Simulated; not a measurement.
**NaB: input and output**

input.yaml

```yaml
crystal:
  lattice:
    - [0.0, 6.048165, 0.0]
    - [5.615335, -3.024083, 0.0]
    - [-0.643849, 3.024083, -9.005836]
  atoms:
    - { symbol: B, position: [0.35321, 0.93379, 0.81219] }
    - { symbol: B, position: [0.23161, 0.56621, 0.68781] }
    - { symbol: B, position: [0.64679, 0.06621, 0.18781] }
    - { symbol: B, position: [0.76839, 0.43379, 0.31219] }
    - { symbol: B, position: [0.13678, 0.83853, 0.64345] }
    - { symbol: B, position: [0.9417, 0.66147, 0.85655] }
    - { symbol: B, position: [0.86322, 0.16147, 0.35655] }
    - { symbol: B, position: [0.0583, 0.33853, 0.14345] }
    - { symbol: Na, position: [0.68847, 0.34197, 0.64117] }
    - { symbol: Na, position: [0.98767, 0.15803, 0.85883] }
    - { symbol: Na, position: [0.31153, 0.65803, 0.35883] }
    - { symbol: Na, position: [0.01233, 0.84197, 0.14117] }
    - { symbol: Na, position: [0.46282, 0.69074, 0.95332] }
    - { symbol: Na, position: [0.7254, 0.80926, 0.54668] }
    - { symbol: Na, position: [0.53718, 0.30926, 0.04668] }
    - { symbol: Na, position: [0.2746, 0.19074, 0.45332] }
  symmetry: { tolerance: 0.0003 }
kpoints:
  mp_grid: { grid: [4, 4, 4], shift: [0, 0, 0] }
magnetization:
  spin_polarized: false
scf:
  occupations: { method: fermi_dirac }
  lower_state_search: "off"
  max_iter: 200
hamiltonian:
  pseudopotentials: { kind: paw }
  xc: r2scan
basis:
  ecutwfc: 500
  fft_grid_basis: typed
output:
  forces: true
  stress: true
  eigenvalues: true
  bader: true
  populations: true
  elf: true
  write_potential: true
  volumetric_format: npy
  dos:
    e_range: [-12, 8]
    de: 0.05
    projected: { site_lists: { B: [B], Na: [Na] } }
checkpoint:
  read: saved_state
```

The saved state is an earlier solution for the same cell, perhaps on another mesh. 

Excerpt of what it printed:

```
Free energy (F): -13143.8843 eV
Harris-Foulkes:  -13143.8843 eV  (|F-HF|=1.74e-9)
Internal energy: -13143.4814 eV  (E = F + TS)
E sigma→0 (E₀):  -13143.6829 eV
Entropy (-TS):   -0.4029 eV (-25.182 meV/atom)
Fermi energy:    2.7608 eV
--- Per-component energies (eV) ---
  E_band       = -1884.5433
  E_kinetic    = 1265.9415
  E_local      = -11063.0934  (includes V_loc(G=0)·N_el)
  E_nonlocal   = 1031.1136
  E_hartree    = 3997.8064
  E_xc         = -512.7633
  E_vxc        = -724.9194  (∫ρ·V_xc dr)
  E_paw        = -2779.0868  (= ΣΔE_a)
  E_vpaw       = -441.9502  (= ΣTr[D̂ρ^β])
  E_aug_tail   =  0.0000  (compensation charges beyond the density's cutoff)
  E_vtau       = 52.7459  (kinetic-family band-sum trace: ∫τ·v_τ [+ j·A + Jᵃ·Aᵃ] dr)
  E_ewald      = -5083.0416
  E_core_change = -0.3577  (= ΣΔE_core)
  E_smearing   = -0.4029  (= −TS)
--- Forces (eV/Å), atoms counted from 1 ---
  atom   1  B     -2.0847    -2.0054     1.3564
  atom   2  B      2.0847    -2.0054    -1.3564
  atom   3  B      2.0847     2.0054    -1.3564
  atom   4  B     -2.0847     2.0054     1.3564
  atom   5  B     -1.2811     2.0176    -2.2256
  atom   6  B      1.2811     2.0176     2.2256
  atom   7  B      1.2811    -2.0176     2.2256
  atom   8  B     -1.2811    -2.0176    -2.2256
  atom   9  Na    -0.0810     0.0933    -0.0253
  atom  10  Na     0.0810     0.0933     0.0253
  atom  11  Na     0.0810    -0.0933     0.0253
  atom  12  Na    -0.0810    -0.0933    -0.0253
  atom  13  Na    -0.0528     0.0032    -0.1112
  atom  14  Na     0.0528     0.0032     0.1112
  atom  15  Na     0.0528    -0.0032     0.1112
  atom  16  Na    -0.0528    -0.0032    -0.1112
--- Stress (GPa, compression-positive) ---
       -7.3272       0.0000       0.6715
        0.0000      -8.7848       0.0000
        0.6715       0.0000      -8.1553
  P = ⅓ Tr σ = -8.0891 GPa (-80.891 kbar)
```

Origin: a known structure type with other elements, at an estimated volume, so it need not be a known compound. Caveats: many states at the Fermi level without spin polarisation, so a magnetic state may lie lower; the k mesh is coarse if the cell is a metal; atoms or cell far from equilibrium.

Time and hardware: the run behind this (16 atoms in its input) needed 3.2 min of wall time on one thread (processor not recorded). The program was a development build.
